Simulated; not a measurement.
**Ba₃In₂Br₂O₅, a known structure type with other elements, at an estimated volume**

```
Ba In Br O
1.0
     0.08364    4.18900    0.01492
     4.21198    0.08364    0.04893
     1.99914    2.09097  -12.65876
Ba In Br O
3 2 2 5
Direct
  0.52078 0.48712 0.00135
  0.34596 0.33176 0.31435
  0.67010 0.67447 0.69031
  0.08296 0.09247 0.84188
  0.91998 0.93333 0.15471
  0.19846 0.18969 0.59036
  0.79337 0.78710 0.41009
  0.59166 0.08867 0.82581
  0.10425 0.58316 0.82216
  0.44297 0.91548 0.17936
  0.91158 0.41714 0.18019
  0.00252 0.99023 0.00066
```

Method: r2SCAN, no spin polarisation; PAW, plane waves to 500 eV, 4×4×2 (shifted by 0, 0, 0.5 steps) mesh, fermi-dirac occupations (width 0.1102 eV), atoms fixed.

- Stress: The pressure is 7.2 GPa (compression positive), so with the atoms held at these fractions the cell would first expand; the forces are large, so a full relaxation may end otherwise. The principal stresses 4.1, 6.9, 10.6 GPa differ, so its shape would change too.
- Forces: The largest is on In5: 2.93 eV/Å, components (-0.44, 2.31, -1.74). It makes 125° with the line to a nearest neighbour, O12 at 1.96 Å.
- Formation energy: -2.35 eV an atom against the elements' usual phases (free molecules for gases, crystals otherwise, with no correction for O₂ or N₂), so it is bound against them; other compounds may still compete. Relaxing would lower it.
- Charges: Bader charges in e: Ba +1.51 to +1.58, In +1.90, Br -0.75, O -1.38. In the mean In gives up most and O takes most.
- Contacts: In–O at 1.96 Å: least valence density 0.77 e/Å³ and ELF 0.16 there. Ba–O at 2.63 Å: least valence density 0.27 e/Å³ and ELF 0.13 there, a closed-shell (ionic or weak) contact. Br–Ba at 3.15 Å: least valence density 0.17 e/Å³ and ELF 0.11 there, a closed-shell (ionic or weak) contact. These are pseudo-fields; inside the PAW spheres they differ from the all-electron ones.
- Electronic structure: The gap on the k mesh is 2.30 eV; the mesh may miss the band edges, so the true gap of this level can be smaller.
- Band edges: Within 0.7 eV of the edges, the states project mainly on O p (92 %) below the gap and on In s (47 %) and O s (17 %) above it.

Origin: a known structure type with other elements, at an estimated volume, so it need not be a known compound. Caveats: an odd or shifted mesh can miss the band edges, so this level's true gap may be smaller; atoms or cell far from equilibrium.

The run behind this (12 atoms in its input) needed 1.9 min on one thread (processor not recorded). The program was a development build.
